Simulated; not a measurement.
A relaxed cell of SrHS against its rivals

Atoms and cell were relaxed at zero pressure (-0.2 % in volume from the start). The relaxed cell:

```yaml
crystal:
  lattice:
    - [4.26974, 0.00000, 0.00000]
    - [0.00000, 4.26974, 0.00000]
    - [0.00000, 0.00000, 6.12828]
  atoms:
    - { symbol: Sr, position: [0.25000, 0.25000, 0.22471] }
    - { symbol: Sr, position: [0.75000, 0.75000, 0.77529] }
    - { symbol: S, position: [0.25000, 0.25000, 0.72378] }
    - { symbol: S, position: [0.75000, 0.75000, 0.27622] }
    - { symbol: H, position: [0.75000, 0.25000, 0.00000] }
    - { symbol: H, position: [0.25000, 0.75000, 0.00000] }
```

Space group P4/nmm (No. 129); conventional cell a = 4.270 Å, b = 4.270 Å, c = 6.128 Å, α = 90.00°, β = 90.00°, γ = 90.00°.

Computed with plane-wave PAW DFT: PBE, 420 eV cutoff, 8×8×5 Γ-centred mesh, fermi-dirac occupations of width 0.100 eV. Spin: none; no U, no spin-orbit coupling.

What is its formation energy?

-0.839 eV an atom at 0 K against the elements' lowest computed crystals and the free molecules of gases, with no empirical correction.

Is it stable against splitting into other phases?

Against the table of rival phases, relaxed alike, its height over the hull falls in the band over 100 meV an atom.

The start was: a known structure type with other elements put in, at an estimated volume. An invented cell need not be a known compound.

Caveats: differences under 20 meV an atom lie within the error of meshes and cutoff; the relaxation keeps the start's symmetry, so a distorted cell may lie lower; a metal without spin among anions, where moments or a distortion may lower the energy; zero-point energy is left out, some tens of meV an atom in hydrides, and rivals outside our set may lie lower.

Run time: the run behind this (6 atoms in its input) took 52 s of wall time on 2 threads of Arm Neoverse V1. Launch command: `dft run input.yaml --threads 2 --pin off --max-ram 3584MiB --backend cpu --events-out ev --progress --plain --runs-dir out`. The host was shared with other jobs. The program was a development build.
